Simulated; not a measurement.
Molecular dynamics on a 2×2×1 supercell (16 atoms) of ScAlN₂ (ordering on wurtzite), relaxed with r2SCAN. Forces come from PBE in a PAW code: a Nosé-Hoover thermostat at fixed volume, 200 K, steps of 1.5 fs. Spin polarisation is off, nuclei are classical, and the run is far too short for thermal averages. The structure comes from a prototype and may be hypothetical.

```yaml
crystal:
  lattice:
    - [6.6445952148, 0.0, 0.0]
    - [-3.3222976074, 5.7543882539, 0.0]
    - [0.0, 0.0, 5.1666431235]
  atoms:
    - { symbol: Al, position: [0.1666666667, 0.3333333333, -0.0010057897] }
    - { symbol: Sc, position: [0.3333333333, 0.1666666667, 0.4856997081] }
    - { symbol: "N", position: [0.1666666667, 0.3333333333, 0.3620601101] }
    - { symbol: "N", position: [0.3333333333, 0.1666666667, 0.9032459716] }
    - { symbol: Al, position: [0.1666666667, 0.8333333333, -0.0010057897] }
    - { symbol: Sc, position: [0.3333333333, 0.6666666667, 0.4856997081] }
    - { symbol: "N", position: [0.1666666667, 0.8333333333, 0.3620601101] }
    - { symbol: "N", position: [0.3333333333, 0.6666666667, 0.9032459716] }
    - { symbol: Al, position: [0.6666666667, 0.3333333333, -0.0010057897] }
    - { symbol: Sc, position: [0.8333333333, 0.1666666667, 0.4856997081] }
    - { symbol: "N", position: [0.6666666667, 0.3333333333, 0.3620601101] }
    - { symbol: "N", position: [0.8333333333, 0.1666666667, 0.9032459716] }
    - { symbol: Al, position: [0.6666666667, 0.8333333333, -0.0010057897] }
    - { symbol: Sc, position: [0.8333333333, 0.6666666667, 0.4856997081] }
    - { symbol: "N", position: [0.6666666667, 0.8333333333, 0.3620601101] }
    - { symbol: "N", position: [0.8333333333, 0.6666666667, 0.9032459716] }
kpoints:
  mp_grid: { grid: [3, 3, 4] }
hamiltonian:
  xc: pbe
scf:
  occupations: { method: fermi_dirac, width: 0.02 }
md:
  ensemble: nvt_nose_hoover
  temperature: 200
  timestep: 1.5
  n_steps: 20
  initial_velocities: maxwell_boltzmann
  seed: 996
```

Command: `dft run input.yaml --threads 4 --pin off --max-ram 3686MiB --backend cpu --events-out ev --progress --plain --runs-dir out`. Wall time 2.1 min on 4 threads of Arm Neoverse N1, on a shared host; peak host memory 0.79 GiB.

Question: How do temperature and energy develop?

Answer: The temperature starts at 200 K, is lowest at step 10 (32 K, 15 fs) and ends at 135 K. The thermostat hasn't had time to restore it. The atoms start on their lattice sites with kinetic energy alone, so much of it first passes into potential energy. By the last step the atoms have moved 0.04 Å in the root mean square, the drift of the whole cell taken out, 0.06 Å at most.

| step | t (fs) | T (K) | free energy F from step 0 (meV/atom) | kinetic energy (meV/atom) | largest force (eV/Å) |
| --- | --- | --- | --- | --- | --- |
| 0 | 0 | 200 | 0.0 | 24.2 | 0.13 |
| 1 | 1.5 | 195 | 0.6 | 23.7 | 0.29 |
| 2 | 3 | 183 | 2.1 | 22.2 | 0.47 |
| 3 | 4.5 | 164 | 4.3 | 19.9 | 0.63 |
| 4 | 6 | 141 | 7.2 | 17.1 | 0.79 |
| 5 | 7.5 | 116 | 10.3 | 14.0 | 0.95 |
| 6 | 9 | 90 | 13.4 | 10.9 | 1.09 |
| 7 | 10.5 | 67 | 16.2 | 8.2 | 1.19 |
| 8 | 12 | 49 | 18.4 | 6.0 | 1.25 |
| 9 | 13.5 | 37 | 19.9 | 4.5 | 1.27 |
| 10 | 15 | 32 | 20.6 | 3.8 | 1.29 |
| 11 | 16.5 | 33 | 20.4 | 4.0 | 1.29 |
| 12 | 18 | 40 | 19.5 | 4.9 | 1.26 |
| 13 | 19.5 | 53 | 18.0 | 6.4 | 1.19 |
| 14 | 21 | 68 | 16.2 | 8.2 | 1.10 |
| 15 | 22.5 | 85 | 14.2 | 10.3 | 1.01 |
| 16 | 24 | 101 | 12.2 | 12.2 | 0.93 |
| 17 | 25.5 | 115 | 10.6 | 13.9 | 0.92 |
| 18 | 27 | 126 | 9.3 | 15.3 | 0.90 |
| 19 | 28.5 | 133 | 8.6 | 16.1 | 0.88 |
| 20 | 30 | 135 | 8.4 | 16.3 | 0.85 |

Positions (Å) and forces (eV/Å) at step 20:
```
Al  -0.006   1.964  -0.035     0.190  -0.484   0.439
Sc   1.664   0.941   2.479     0.125   0.385   0.341
N    0.009   1.943   1.883     0.127   0.040  -0.410
N    1.637   0.954   4.660     0.169   0.016   0.015
Al  -1.698   4.760  -0.009    -0.077   0.545  -0.074
Sc   0.008   3.846   2.548    -0.339   0.031  -0.502
N   -1.666   4.791   1.856     0.145  -0.214   0.274
N   -0.035   3.872   4.659     0.174  -0.244   0.104
Al   3.334   1.879   0.012    -0.316   0.355  -0.213
Sc   5.027   0.945   2.494    -0.491   0.220   0.165
N    3.345   1.899   1.910     0.044   0.263  -0.307
N    4.998   0.955   4.643    -0.133   0.163   0.250
Al   1.604   4.828  -0.020     0.681  -0.418   0.281
Sc   3.333   3.858   2.537    -0.253  -0.746  -0.304
N    1.649   4.782   1.875     0.212   0.068  -0.179
N    3.313   3.816   4.663    -0.258   0.019   0.122
```
